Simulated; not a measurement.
What a trial cell of TiW relaxes into

Theory: DFT PBE, scalar-relativistic, plane waves, PAW. Cutoff 420 eV, Γ-centred k mesh, Gaussian smearing, no spin polarisation in the final step.

The start puts TiW on the FeSi (B20) structure type (P2_13, No. 198), with Ti in place of Fe, W in place of Si, at a guessed volume.

```
CELL_PARAMETERS angstrom
4.97979 0.00000 0.00000
0.00000 4.97979 0.00000
0.00000 0.00000 4.97979
ATOMIC_POSITIONS crystal
Ti 0.13400 0.13400 0.13400
Ti 0.36600 0.86600 0.63400
Ti 0.63400 0.36600 0.86600
Ti 0.86600 0.63400 0.36600
W 0.84450 0.84450 0.84450
W 0.65550 0.15550 0.34450
W 0.34450 0.65550 0.15550
W 0.15550 0.34450 0.65550
```

Cell and atoms relax at zero pressure; the relaxation can't lower the symmetry of the start. After a coarse first stage the cell is made exact in the group found at 0.06 Å.

Energies over the elements count from the elements' standard structures at the same level, with no empirical corrections.

(1) What does it relax into?

(2) What are its volume, energy, density and gap?

Answers

(1) It keeps P2_13 (No. 198). The result has the FeSi (B20) structure. Conventional cell: a = 5.108 Å. Ti is coordinated by 1 W at 2.58 Å, 6 W at 2.75–2.78 Å and 6 Ti at 3.15 Å; W has 1 Ti at 2.58 Å, 6 Ti at 2.75–2.78 Å and 6 W at 3.14 Å.

Space group P2_13 (No. 198). a = 5.108 Å, b = 5.108 Å, c = 5.108 Å, α = 90.00°, β = 90.00°, γ = 90.00°
```json
{"atom": "Ti", "site": "4a", "symmetry": ".3.", "x": "0.1480", "y": "0.1480", "z": "0.1480"}
{"atom": "W", "site": "4a", "symmetry": ".3.", "x": "0.8559", "y": "0.8559", "z": "0.8559"}
```

(2) The volume per atom is 16.66 Å³ and the density is 11.55 g/cm³. The energy over the elements is 0.34 eV/atom and the gap on the 8×8×8 mesh is 0 eV (a metal).

The final run used a 8×8×8 mesh on its 8-atom cell and 0.10 eV smearing. The k mesh leaves about 4 meV/atom of noise in metals. Spin–orbit coupling is left out. Symmetry constrained the relaxation, so the result can be a saddle point.

Cost: 3 runs of about 4.1 core-minutes in all, on Arm Neoverse V2 (shared hosts).